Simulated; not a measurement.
Computed with an electronic-structure code, DFT PBE, scalar-relativistic, plane waves, PAW. All cells share a 420 eV cutoff and Γ-centred k meshes spaced at most about 0.3 Å⁻¹ (about 0.25 or finer for metals, 2π included). No spin polarisation in the final relaxations.

Each of these unrelaxed guesses is relaxed in cell and atoms within its symmetry. A guess keeps its type if space group and coordination stay and the shape of the cell changes little (axis ratios within about 15 %, angles within 6°); the volume may change.

1. Ir2Ru

```
CELL_PARAMETERS angstrom
2.70105 0.00000 0.00000
-1.35052 2.33918 0.00000
0.00000 0.00000 6.61619
ATOMIC_POSITIONS crystal
Ru 0.00000 0.00000 0.00000
Ir 0.33333 0.66667 0.66667
Ir 0.66667 0.33333 0.33333
```

2. In2SnTe2

```
CELL_PARAMETERS angstrom
3.13397 -3.10795 0.00000
3.13397 3.10795 0.00000
-2.34087 0.00000 6.52428
ATOMIC_POSITIONS crystal
In 0.32495 0.32495 0.69128
In 0.67505 0.67505 0.30872
Sn 0.00000 0.00000 0.00000
Te 0.15621 0.15621 0.22863
Te 0.84379 0.84379 0.77137
```

3. SiHgRh

```
CELL_PARAMETERS angstrom
4.09201 0.00000 0.00000
-2.04601 3.54379 0.00000
0.00000 0.00000 4.04063
ATOMIC_POSITIONS crystal
Si 0.33333 0.66667 0.50000
Hg 0.66667 0.33333 0.00000
Rh 0.00000 0.00000 0.50000
```

4. Sn4Se3S

```
CELL_PARAMETERS angstrom
6.04287 0.00000 0.00000
0.00000 6.04287 0.00000
0.00000 0.00000 6.04287
ATOMIC_POSITIONS crystal
Sn 0.50000 0.50000 0.00000
Sn 0.00000 0.50000 0.50000
Sn 0.50000 0.00000 0.50000
Sn 0.00000 0.00000 0.00000
Se 0.00000 0.00000 0.50000
Se 0.50000 0.00000 0.00000
Se 0.00000 0.50000 0.00000
S 0.50000 0.50000 0.50000
```

Q: Which keep their type?

A: Guesses 1, 3 and 4 keep their type.

| guess | kept | start group | end group | V start (Å³/atom) | V end | b/a and c/a, end over start | nearest neighbours start | nearest neighbours end |
| --- | --- | --- | --- | --- | --- | --- | --- | --- |
| 1 | yes | P-3m1 | P-3m1 | 13.9 | 14.3 | 1.00, 1.00 | Ir 12, Ru 12 | Ir 12, Ru 12 |
| 2 | no | C2/m | C2/m | 25.4 | 31.8 | 0.84, 1.21 | In 6, Sn 2, Te 1 | In 6, Sn 8, Te 4 |
| 3 | yes | P-6m2 | P-6m2 | 19.5 | 17.2 | 1.00, 0.89 | Hg 12, Rh 3, Si 3 | Hg 12, Rh 3, Si 3 |
| 4 | yes | Pm-3m | Pm-3m | 27.6 | 27.2 | 1.00, 1.00 | S 6, Se 6, Sn 6 | S 6, Se 6, Sn 6 |

Neighbours count within 15 % of an atom's shortest distance; end groups are read at 0.02 Å (0.05 Å in metals).

Weakly bound directions are ill-defined at this level, which has no dispersion term (In2SnTe2 C2/m). These runs have no spin–orbit coupling, which can matter for Hg, Ir and Te. Cells relaxed within their symmetry can be saddle points.

Timing: 4 of the runs behind this (PBE cell relaxation; inputs of 3 to 8 atoms) took 37 s to 5.2 min of wall time each, on one thread of various Arm Neoverse and Intel Xeon processors. Launch command: `dft run input.yaml --threads 1 --pin off --max-ram 2560MiB --backend cpu --events-out ev --progress --plain --runs-dir out`. The hosts were shared with other jobs. The program was a development build.
